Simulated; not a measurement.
# AlN: a single-point run

Aim: a sound single-point run of AlN. The structure is shown as the input types it.

Computed with an electronic-structure code (density functional or hybrid calculation with the settings of its input, plane waves (as first typed), unless a step's input says otherwise).

2 further runs of the same task are left out: 2 that didn't finish.

## 1. The starting structure

Symmetry: F-43m, No. 216, cubic system. The conventional cell has a = 4.370 Å, b = 4.370 Å, c = 4.370 Å, α = 90.00°, β = 90.00°, γ = 90.00°. Al (site symmetry -43m) has 4 N at 1.89 Å as nearest neighbours. Around N (site symmetry -43m) lie 4 Al at 1.89 Å.

Structure file:

```
Al N
1.0
     0.00000    2.18488    2.18488
     2.18488    0.00000    2.18488
     2.18488    2.18488    0.00000
Al N
1 1
Direct
  0.00000 0.00000 0.00000
  0.25000 0.25000 0.25000
```

## 2. The run

The input, input.yaml:

```yaml
crystal:
  lattice:
    - [0.0, 2.1848764127, 2.1848764127]
    - [2.1848764127, 0.0, 2.1848764127]
    - [2.1848764127, 2.1848764127, 0.0]
  atoms:
    - { symbol: Al, position: [0.0, 0.0, 0.0] }
    - { symbol: "N", position: [0.25, 0.25, 0.25] }
kpoints:
  mp_grid: { grid: [8, 8, 8] }
hamiltonian:
  xc: r2scan
scf:
  occupations: { method: fixed }
  n_extra_bands: 4
  max_iter: 68
output:
  forces: true
  stress: true
  eigenvalues: true
basis:
  ecutwfc: 120
```

Run with:

```bash
$ dft run input.yaml --threads 4 --pin off --max-ram 3686MiB --backend cpu --events-out ev --progress --plain --runs-dir out
```

**Question.** How will this run end, and is anything wrong with its input?

The program finished normally, with warnings (cutoff below recommended). Its log warns: «basis.ecutwfc = 120 eV is below the records' recommended 500 eV ...»

Look at the input: basis.ecutwfc is 120. With so few plane waves the basis is incomplete by a wide margin. The potentials' recommended cutoff is 500 eV.

To check: delete basis.ecutwfc (the default then holds).

Run times: of two timed runs behind this (inputs of 2 atoms), the shorter took 0.52 s of wall time and the longer 0.89 s, on 4 threads (processor not recorded). For example: r2SCAN single point, 0.89 s. The program was a development build.
